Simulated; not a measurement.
Level of theory: DFT PBE, scalar-relativistic, plane waves, PAW. Settings: cutoff 420 eV, Γ-centred meshes spaced at most about 0.3 Å⁻¹, and about 0.25 Å⁻¹ or finer for metals (2π included), Gaussian smearing. No spin polarisation in the final relaxations.

These are static total energies at zero pressure.

Two relaxed structures of HfH2F2:

1.

Space group P-3m1 (No. 164). a = 3.238 Å, b = 3.238 Å, c = 6.193 Å, α = 90.00°, β = 90.00°, γ = 120.00°
```tsv
atom	site	symmetry	x	y	z
Hf	1a	-3m.	0.0000	0.0000	0.0000
H	2d	3m.	0.6667	0.3333	0.9108
F	2d	3m.	0.3333	0.6667	0.7457
```

2.

Space group I4/mmm (No. 139). a = 4.434 Å, b = 4.434 Å, c = 6.040 Å, α = 90.00°, β = 90.00°, γ = 90.00°
```json
{"atom": "Hf", "site": "2a", "symmetry": "4/mmm", "x": "0.0000", "y": "0.0000", "z": "0.0000"}
{"atom": "H", "site": "4d", "symmetry": "-4m2", "x": "0.0000", "y": "0.5000", "z": "0.2500"}
{"atom": "F", "site": "4e", "symmetry": "4mm", "x": "0.0000", "y": "0.0000", "z": "0.3178"}
```

Problem. Which would you expect to be lower, and how large is the difference?

Solution. Cell 1 is lower, by 0.77 eV/atom. Cell 1 has space group P-3m1 (No. 164), 11.2 Å³/atom and a gap of 1.86 eV on its mesh; cell 2 has space group I4/mmm (No. 139), 11.9 Å³/atom and no gap. Counting F or H atoms around Hf (for each partner element, those within 1.25 times its shortest distance or 1.15 times the sum of covalent radii, where it is the nearest in units of that sum or under 1.3), cell 1 has Hf 12 and cell 2 has Hf 2. In cell 1, around Hf lie 6 H at 1.95 Å and 6 F at 2.44 Å; H has 3 Hf at 1.95 Å, 4 F at 2.13 Å and 3 H at 2.17 Å; around F lie 4 H at 2.13 Å and 3 Hf at 2.44 Å. In cell 2, Hf has 2 F at 1.92 Å; H is surrounded by 4 F at 2.25 Å (long against covalent radii, as for large ions); around F lie 1 Hf at 1.92 Å, 1 F at 2.20 Å and 4 H at 2.25 Å. Both come from invented guesses. A third cell relaxed alike, in Cmmm, lies 118 meV/atom below the lower of the two.

No dispersion correction is applied, so the spacing and binding between layers, chains or molecules are poorly described (P-3m1), and this can change margins and order among such cells. Spin–orbit coupling, which can matter for Hf, is left out. Kohn–Sham gaps at this level usually fall short of measured ones. With hydrogen, zero-point motion can shift such differences by 10 meV/atom or more. Cells relaxed within their symmetry can be saddle points.

Time and hardware: 3 of the runs behind this (PBE cell relaxation; inputs of 5 atoms) needed 31 s to 1.9 min of wall time each, on one thread of Arm Neoverse V1. Launch command: `dft run input.yaml --threads 1 --pin off --max-ram 2560MiB --backend cpu --events-out ev --progress --plain --runs-dir out`. The hosts were shared, so the times are rough. The program was a development build.
